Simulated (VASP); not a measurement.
A run of VASP 6.6.1 is set up as follows.

The input INCAR:

```
SYSTEM = Mg2Ge
PREC = Accurate
ENCUT = 700
EDIFF = 1E-6
ISMEAR = 0
SIGMA = 0.03
LREAL = .False.
LASPH = .True.
NELM = 80
ALGO = Normal
ISIF = 2
LWAVE = .False.
LCHARG = .True.
LDIPOL = .True.
IDIPOL = 3
DIPOL = 0.5 0.5 0.500
GGA = PE
LVHAR = .True.
LVACPOTAV = .True.
KPAR = 2
```

The input KPOINTS:

```
regular mesh
0
Gamma
  7 7 1
  0 0 0
```

POSCAR

```
Mg2Ge                                   
1.0
    4.5357081700      0.0000000000      0.0000000000
   -2.2678540800      3.9280384800      0.0000000000
    0.0000000000      0.0000000000     23.2584724600
  Mg              Ge            
     6     3
Direct
     0.0000000000000000    1.0000000000000000    0.3093120022103535
     0.3333330000000032    0.6666669999999968    0.3815490247118867
     0.6666669999999968    0.3333330000000032    0.4592824019089615
     0.0000000000000000    0.0000000000000000    0.5407175980910385
     0.3333330000000032    0.6666669999999968    0.6184509752881131
     0.6666669999999968    0.3333330000000032    0.6906879977896463
     0.6666669999999968    0.3333330000000032    0.3372022690597714
     0.3333330000000032    0.6666669999999968    0.4999978399999989
     0.0000000000000000    0.0000000000000000    0.6627977309402286
```

Potentials or basis: VASP PAW PBE potentials, release 64 (Mg, Ge_d).

Launch:

```sh
$ cat potpaw_PBE.64/Mg/POTCAR potpaw_PBE.64/Ge_d/POTCAR > POTCAR
$ mpirun -np 2 vasp_std > vasp.out
```

(1) What does it give for the ionisation potential of the upper face?

(2) What does it give for the largest force?

Results:

(1) 3.32 eV.

(2) 0.010 eV/Å.

The VASP run behind this needed 2.3 min of wall time on 2 MPI ranks of Intel Xeon Platinum 8488C (Sapphire Rapids). The host was shared, so the time is rough.
